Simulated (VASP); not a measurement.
# LiF in VASP: relaxation of the atoms with PBEsol

Aim: the relaxation of the atoms of LiF with PBEsol.

Program: VASP 6.6.1. These are calculated values, not measurements. Logs are shortened: lines on timing, memory, paths and dates and some standing lists are left out, and cuts for length are marked.

## Step 1: The structure

The cell holds a slab with vacuum, 12 atoms: a = 2.827 Å, b = 2.827 Å, c = 23.994 Å, α = 90.00°, β = 90.00°, γ = 90.00°.

The cell was built by a generator and needn't be a form met in nature.

## Step 2: Relaxation of the atoms, PBEsol

INCAR reads:

```
PREC = Accurate ; ENCUT = 520
EDIFF = 1E-6 ; ISMEAR = 0
SIGMA = 0.03 ; LREAL = F
LASPH = T ; NELM = 120
ALGO = Fast ; ISIF = 2
LWAVE = F ; LCHARG = F
LDIPOL = T ; IDIPOL = 3
DIPOL = 0.5 0.5 0.500 ; GGA = PS
IBRION = 2 ; NSW = 90
EDIFFG = -0.01 ; KPAR = 4
```

KPOINTS reads:

```
Automatic mesh
0
Gamma
  9 9 1
```

POSCAR reads:

```
LiF
1.0
    2.8268432400      0.0000000000      0.0000000000
    0.0000000000      2.8268432400      0.0000000000
    0.0000000000      0.0000000000     23.9944000000
Li F
6 6
Direct
    0.0000000000      0.0000000000      0.2917347400
    0.5000000000      0.5000000000      0.3750408400
    0.0000000000      0.0000000000      0.4583469500
    0.5000000000      0.5000000000      0.5416530500
    0.0000000000      0.0000000000      0.6249591600
    0.5000000000      0.5000000000      0.7082652600
    0.5000000000      0.5000000000      0.2917347400
    0.0000000000      0.0000000000      0.3750408400
    0.5000000000      0.5000000000      0.4583469500
    0.0000000000      0.0000000000      0.5416530500
    0.5000000000      0.5000000000      0.6249591600
    0.0000000000      0.0000000000      0.7082652600
```

Potentials or basis: VASP PAW PBE potentials, release 64 (Li_sv, F).

Command:

```console
cat potpaw_PBE.64/Li_sv/POTCAR potpaw_PBE.64/F/POTCAR > POTCAR
mpirun -np 4 vasp_std > vasp.out
```

OUTCAR:

```text
PREC = Accurate
   ENCUT = 520
   EDIFF = 1E-6
   ISMEAR = 0
   LREAL = F
   LASPH = T
   NELM = 120
   ISIF = 2
   GGA = PS
   IBRION = 2
   NSW = 90
   EDIFFG = -0.01

 ion  position               nearest neighbor table
   1  0.000  0.000  0.292-   8 2.00   7 2.00   7 2.00   7 2.00   7 2.00
   2  0.500  0.500  0.375-   7 2.00   8 2.00   8 2.00   8 2.00   8 2.00   9 2.00
   3  0.000  0.000  0.458-  10 2.00   9 2.00   9 2.00   9 2.00   9 2.00   8 2.00
   4  0.500  0.500  0.542-   9 2.00  10 2.00  10 2.00  10 2.00  10 2.00  11 2.00
   5  0.000  0.000  0.625-  12 2.00  11 2.00  11 2.00  11 2.00  11 2.00  10 2.00
   6  0.500  0.500  0.708-  11 2.00  12 2.00  12 2.00  12 2.00  12 2.00
   7  0.500  0.500  0.292-   2 2.00   1 2.00   1 2.00   1 2.00   1 2.00
   8  0.000  0.000  0.375-   1 2.00   2 2.00   2 2.00   2 2.00   2 2.00   3 2.00
   9  0.500  0.500  0.458-   4 2.00   3 2.00   3 2.00   3 2.00   3 2.00   2 2.00
  10  0.000  0.000  0.542-   3 2.00   4 2.00   4 2.00   4 2.00   4 2.00   5 2.00
  11  0.500  0.500  0.625-   6 2.00   5 2.00   5 2.00   5 2.00   5 2.00   4 2.00
  12  0.000  0.000  0.708-   5 2.00   6 2.00   6 2.00   6 2.00   6 2.00

  LATTYP: Found a simple tetragonal cell.
 ALAT       =     2.8268432400
 C/A-ratio  =     8.4880546825

  Lattice vectors:

 A1 = (   2.8268432400,   0.0000000000,   0.0000000000)
 A2 = (   0.0000000000,   2.8268432400,   0.0000000000)
 A3 = (   0.0000000000,   0.0000000000,  23.9944000000)

Analysis of symmetry for initial positions (statically):
=====================================================================
 Subroutine PRICEL returns:
 Original cell was already a primitive cell.

 Routine SETGRP: Setting up the symmetry group for a
 simple tetragonal supercell.

 Subroutine GETGRP returns: Found 16 space group operations
 (whereof  8 operations were pure point group operations)
 out of a pool of 16 trial point group operations.

The static configuration has the point symmetry C_4v.
 The point group associated with its full space group is D_4h.

Analysis of symmetry for dynamics (positions and initial velocities):
=====================================================================
 Subroutine PRICEL returns:
 Original cell was already a primitive cell.

 Routine SETGRP: Setting up the symmetry group for a
 simple tetragonal supercell.

 Subroutine GETGRP returns: Found 16 space group operations
 (whereof  8 operations were pure point group operations)
 out of a pool of 16 trial point group operations.

The dynamic configuration has the point symmetry C_4v.
 The point group associated with its full space group is D_4h.

 Subroutine INISYM returns: Found 16 space group operations
 (whereof  8 operations are pure point group operations),
 and found     1 'primitive' translations

----------------------------------------------------------------------------------------

                                     Primitive cell

  volume of cell :     191.7403

  direct lattice vectors                    reciprocal lattice vectors
     2.826843240  0.000000000  0.000000000     0.353751487  0.000000000  0.000000000
     0.000000000  2.826843240  0.000000000     0.000000000  0.353751487  0.000000000
     0.000000000  0.000000000 23.994400000     0.000000000  0.000000000  0.041676391

  length of vectors
     2.826843240  2.826843240 23.994400000     0.353751487  0.353751487  0.041676391

  position of ions in fractional coordinates (direct lattice)
     0.000000000  0.000000000  0.291734740
     0.500000000  0.500000000  0.375040840
     0.000000000  0.000000000  0.458346950
     0.500000000  0.500000000  0.541653050
     0.000000000  0.000000000  0.624959160
     0.500000000  0.500000000  0.708265260
     0.500000000  0.500000000  0.291734740
     0.000000000  0.000000000  0.375040840
     0.500000000  0.500000000  0.458346950
     0.000000000  0.000000000  0.541653050
     0.500000000  0.500000000  0.624959160
     0.000000000  0.000000000  0.708265260

  ion indices of the primitive-cell ions
   primitive index   ion index
[... 70 lines left out ...]
   LSORBIT =      F    spin-orbit coupling
   LASPH  =      T    aspherical Exc in radial PAW
   ENCUT  =  520.0 eV  38.22 Ry    6.18 a.u.   5.26  5.26 44.61*2*pi/ulx,y,z
   NELM   =    120;   NELMIN=  2; NELMDL= -5     # of ELM steps
   EDIFF  = 0.1E-05   stopping-criterion for ELM
   LREAL  =      F    real-space projection
   EDIFFG = -.1E-01   stopping-criterion for IOM
   NSW    =     90    number of steps for IOM
   IBRION =      2    ionic relax: 0-MD 1-quasi-New 2-CG
   NFREE  =      1    steps in history (QN), initial steepest desc. (CG)
   ISIF   =      2    stress and relaxation
   ISYM   =      2    0-nonsym 1-usesym 2-fastsym
   POTIM  = 0.5000    time-step for ionic-motion
   TEBEG  =    0.0;   TEEND  =   0.0 temperature during run
   PSTRESS=    0.0 pullay stress
   NELECT =      60.0000    total number of electrons
   NUPDOWN=      -1.0000    fix difference up-down
   EMIN   =  10.00;   EMAX   =-10.00  energy-range for DOS
   EFERMI =   0.00;   METHOD = LEGACY
   ISMEAR =     0;   SIGMA  =   0.03  broadening in eV -4-tet -1-fermi 0-gaus
   EFERMI_NEDOS =   21; number of points for ismear=-14 and -15
   IALGO  =     68    algorithm
   IMIX   =      4    mixing-type and parameters
     AMIX     =   0.40;   BMIX     =  1.00
     AMIX_MAG =   1.60;   BMIX_MAG =  1.00
  volume/ion in A,a.u.               =      15.98       107.83
  Fermi-wavevector in a.u.,A,eV,Ry     =   1.111444  2.100324 16.807373  1.235307
  Thomas-Fermi vector in A             =   2.248007
   LORBIT       =      0    0 simple, 1 ext, 2 COOP (PROOUT), +10 PAW based schemes
   GGA     = PS    functional components
   LHFCALC =     F    Hartree Fock is set to
   AEXX    =    0.0000 exact exchange contribution
   IVDW    =     0    specifies the selected vdW correction
   LEPSILON=     F    determine dielectric tensor
   LRPA    =     F    only Hartree local field effects (RPA)
 conjugate gradient relaxation of ions
 non-spin polarized calculation
 RMM-DIIS sequential band-by-band and
 Gauss-broadening in eV      SIGMA  =   0.03
  energy-cutoff  :      520.00
  volume of cell :      191.74
 maximum number of plane-waves:      5196
 NGX is ok and might be reduce to    24
   NGX = 11   NGY = 11   NGZ = 89

--------------------------------------- Ionic step        1  -------------------------------------------

 number of electron      60.0000026 magnetization

 Free energy of the ion-electron system (eV)
  ---------------------------------------------------
  ext. energy  EPLUGINS =         0.00000000
  ---------------------------------------------------
  free energy    TOTEN  =       -58.74400855 eV

  energy without entropy =      -58.74400855  energy(sigma->0) =      -58.74400855

------------------------ aborting loop because EDIFF is reached ----------------------------------------

  FORCE on cell =-STRESS in cart. coord.  units (eV):
  Direction    XX          YY          ZZ          XY          YZ          ZX
  --------------------------------------------------------------------------------------
  -------------------------------------------------------------------------------------
  Total       -1.2356269     -1.2356269      0.0069430      0.0000000      0.0000000      0.0000000
  in kB      -10.3248700    -10.3248700      0.0580152      0.0000000      0.0000000      0.0000000
  external PRESSURE =      -6.8639082 kB  Pullay stress =       0.0000000 kB
[... 119 lines left out ...]
  FREE ENERGIE OF THE ION-ELECTRON SYSTEM (eV)
  ---------------------------------------------------
  free  energy   TOTEN  =       -58.7622143439 eV

  energy  without entropy=      -58.7622143439  energy(sigma->0) =      -58.76221434

[... ionic steps 4 to 8 ...]

--------------------------------------- Ionic step        9  -------------------------------------------

 number of electron      60.0000051 magnetization

------------------------ aborting loop because EDIFF is reached ----------------------------------------
[... 41 lines left out ...]
--------------------------------------- Ionic step       10  -------------------------------------------

 number of electron      60.0000051 magnetization

 dipolmoment           0.000000      0.000000     -0.000000 electrons x Angstroem

------------------------ aborting loop because EDIFF is reached ----------------------------------------

  FORCE on cell =-STRESS in cart. coord.  units (eV):
  Direction    XX          YY          ZZ          XY          YZ          ZX
  --------------------------------------------------------------------------------------
  -------------------------------------------------------------------------------------
  Total       -1.2754562     -1.2754562     -0.1318595      0.0000000      0.0000000      0.0000000
  in kB      -10.6576826    -10.6576826     -1.1018151      0.0000000      0.0000000      0.0000000
  external PRESSURE =      -7.4723934 kB  Pullay stress =       0.0000000 kB
[... 33 lines left out ...]
--------------------------------------- Ionic step       11  -------------------------------------------

 number of electron      60.0000053 magnetization

 dipolmoment           0.000000      0.000000      0.000000 electrons x Angstroem

 Free energy of the ion-electron system (eV)
  ---------------------------------------------------
  ext. energy  EPLUGINS =         0.00000000
  ---------------------------------------------------
  free energy    TOTEN  =       -58.76356083 eV

  energy without entropy =      -58.76356083  energy(sigma->0) =      -58.76356083

 E-fermi :  -4.1457     XC(G=0):  -5.6449

 val. band max:       -4.2820590411   @ k =   0.4444   0.0000   0.0000
 cond. band min:       2.6671289040   @ k =   0.0000   0.0000   0.0000
 fundamental gap:      6.9491879451
 Fermi energy:        -4.1457194814

 k-point     1 :       0.0000    0.0000    0.0000
  band No.  band energies     occupation
      1     -44.6956      2.00000
      2     -44.6956      2.00000
      3     -44.5490      2.00000
      4     -44.5373      2.00000
      5     -44.5066      2.00000
      6     -44.4755      2.00000
[... 589 lines left out ...]
     36      10.4255      0.00000
     37      10.4306      0.00000

------------------------ aborting loop because EDIFF is reached ----------------------------------------

 vacuum level on the upper side and lower side of the slab       (xc-potential included)        -0.180        -0.180

  FORCE on cell =-STRESS in cart. coord.  units (eV):
  Direction    XX          YY          ZZ          XY          YZ          ZX
  --------------------------------------------------------------------------------------
  -------------------------------------------------------------------------------------
  Total       -1.2778677     -1.2778677     -0.1604415      0.0000000      0.0000000      0.0000000
  in kB      -10.6778327    -10.6778327     -1.3406454      0.0000000      0.0000000      0.0000000
  external PRESSURE =      -7.5654370 kB  Pullay stress =       0.0000000 kB
[... 27 lines left out ...]
  FREE ENERGIE OF THE ION-ELECTRON SYSTEM (eV)
  ---------------------------------------------------
  free  energy   TOTEN  =       -58.7635608277 eV

  energy  without entropy=      -58.7635608277  energy(sigma->0) =      -58.76356083

 reached required accuracy - stopping structural energy minimisation

 vacuum level on the upper side and lower side of the slab         3.192         3.192
```

Wall time 5.4 min (4 MPI ranks of Intel Xeon Platinum 8488C (Sapphire Rapids), shared host); peak memory 0.35 GiB.

What came out:

| Item | Value |
| --- | --- |
| Free energy | -58.7636 eV |
| Energy gained by relaxing | 1.6 meV/atom |
| Ionic steps | 11 |
| Largest force after relaxing | 0.010 eV/Å |
| Band gap on the k mesh | 6.95 eV, indirect (least direct gap 7.04 eV) |

Forces on the atoms (eV/Å):
```
Li   0.000  0.000 -0.008
Li   0.000  0.000  0.004
Li   0.000  0.000  0.010
Li   0.000  0.000 -0.010
Li   0.000  0.000 -0.004
Li   0.000  0.000  0.008
F    0.000  0.000 -0.009
F    0.000  0.000 -0.002
F    0.000  0.000 -0.009
F    0.000  0.000  0.009
F    0.000  0.000  0.002
F    0.000  0.000  0.009
```

Step by step:
| step | energy change (eV) | largest force (eV/Å) | pressure (GPa) |
| --- | --- | --- | --- |
| 1 | 0.0000 | 0.3074 | -0.69 |
| 2 | -0.0131 | 0.1626 | -0.71 |
| 3 | -0.0182 | 0.0786 | -0.73 |
| 4 | -0.0189 | 0.0414 | -0.73 |
| 5 | -0.0190 | 0.0269 | -0.73 |
| 6 | -0.0191 | 0.0218 | -0.73 |
| 7 | -0.0192 | 0.0138 | -0.73 |
| 8 | -0.0193 | 0.0101 | -0.74 |
| 9 | -0.0194 | 0.0147 | -0.74 |
| 10 | -0.0194 | 0.0133 | -0.75 |
| 11 | -0.0196 | 0.0098 | -0.76 |

Final structure:
```
CELL_PARAMETERS angstrom
2.82684 0.00000 0.00000
0.00000 2.82684 0.00000
0.00000 0.00000 23.99440
ATOMIC_POSITIONS crystal
Li 0.00000 0.00000 0.29279
Li 0.50000 0.50000 0.37416
Li 0.00000 0.00000 0.45818
Li 0.50000 0.50000 0.54182
Li 0.00000 0.00000 0.62584
Li 0.50000 0.50000 0.70721
F 0.50000 0.50000 0.29014
F 0.00000 0.00000 0.37467
F 0.50000 0.50000 0.45816
F 0.00000 0.00000 0.54184
F 0.50000 0.50000 0.62533
F 0.00000 0.00000 0.70986
```

Levels at points of the mesh, in eV from the valence-band top:
```tsv
k point	band 26	band 27	band 28	band 29	band 30	band 31	band 32	band 33	band 34	band 35
(0.00, 0.00, 0.00)	-0.19	-0.14	-0.14	-0.09	-0.09	6.95	7.02	8.13	9.17	9.28
```

Caveat: the cutoff is under 1.25 times the usual one of these potentials, so pressure, stress and relaxed cells hold a basis-set (Pulay) error; the PAW data sets were made with another functional, which shifts forces and pressure a little.
